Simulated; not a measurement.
Computed with an electronic-structure code, DFT PBE, scalar-relativistic, plane waves, PAW. Settings: cutoff 420 eV, Γ-centred meshes spaced at most about 0.3 Å⁻¹, and about 0.25 Å⁻¹ or finer for metals (2π included), Gaussian smearing. No spin polarisation.

Temperature and zero-point effects are left out.

Question: Order these relaxed structures of Y₃TaF₂ by energy, lowest first, with the energy over the lowest of them.
1.

```
CELL_PARAMETERS angstrom
3.44986 0.00000 0.00000
-1.72493 2.98766 0.00000
0.00000 0.00000 23.43023
ATOMIC_POSITIONS crystal
Y 0.33333 0.66667 0.55834
Y 0.00000 0.00000 0.85783
Y 0.66667 0.33333 0.70739
Y 0.66667 0.33333 0.44166
Y 0.00000 0.00000 0.14217
Y 0.33333 0.66667 0.29261
Ta 0.33333 0.66667 0.04023
Ta 0.66667 0.33333 0.95977
F 0.00000 0.00000 0.62891
F 0.33333 0.66667 0.78917
F 0.00000 0.00000 0.37109
F 0.66667 0.33333 0.21083
```

2.

```
CELL_PARAMETERS angstrom
7.02971 0.00000 0.00000
-3.51485 6.08790 0.00000
0.00000 0.00000 3.39879
ATOMIC_POSITIONS crystal
Y 0.36431 0.00000 0.00000
Y 0.00000 0.36431 0.00000
Y 0.63569 0.63569 0.00000
Ta 0.00000 0.00000 0.50000
F 0.33333 0.66667 0.00000
F 0.66667 0.33333 0.00000
```

Answer: 2 (0 meV/atom), 1 (65 meV/atom). Forms: cell 2 P-62m; cell 1 P-3m1. Counting F atoms around Ta and Y (those within 1.25 times the shortest such distance or 1.15 times the sum of covalent radii, 1.27 where that leaves under three; the shortest distance is added where it exceeds 1.18 times the sum of covalent radii; a slash parts the counts of unlike sites): cell 2 has Y 2, Ta 12 from 4.4 Å; cell 1 has Y 3/6, Ta 3 from 4.5 Å. Both come from invented guesses.

These runs have no spin–orbit coupling, which can matter for Ta. Cells relaxed within their symmetry can be saddle points. Some candidate types were left out of the draw beforehand, so a known form may be missing.
